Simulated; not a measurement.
# CaH4: balancing the decomposition

The calculation used an electronic-structure code, DFT PBE, scalar-relativistic, plane waves, PAW. All cells share a 420 eV cutoff and Γ-centred k meshes spaced at most about 0.3 Å⁻¹ (about 0.25 or finer for metals, 2π included). No spin polarisation.

Energies over the elements count from the elements' standard structures at the same level (H₂ as a molecule), with no fitted energy shifts.

All energies are static (0 K, no zero-point motion). With hydrogen, zero-point motion can shift formation energies by some tens of meV/atom.

A trial structure of CaH4 (reached from: random cell; relaxed: space group I4/mmm (No. 139), a = 4.238 Å, c = 5.204 Å) has a formation energy of 0.171 eV/atom. At its composition the lowest mixture among the elements and 1 reference phase computed alike (others may be missing) consists of these:

```json
{"phase": "H2 (gas)", "source": "element", "ΔE_f (eV/atom)": "0.000"}
{"phase": "CaH2 (Pnma)", "source": "Materials Project", "ΔE_f (eV/atom)": "-0.564"}
```

Q: Write the balanced decomposition and find its energy per atom, per formula unit and per mole of formula units.

A: Balancing Ca and H gives CaH4 → H2 + CaH2. The left side holds 5 atoms, and the products take 2/5 (H2) and 3/5 (CaH2) of them. The mixture therefore lies at 2/5 × (0.000) + 3/5 × (-0.564) = -0.338 eV/atom. The reaction energy is -0.338 − (0.171) = -0.509 eV/atom. Times 5 atoms that is -2.545 eV per CaH4, and times 96.485 it is -246 kJ per mole of CaH4. Decomposition is downhill, so the trial structure is unstable against this mixture. Entropy of the gas would favour the products further at finite temperature.
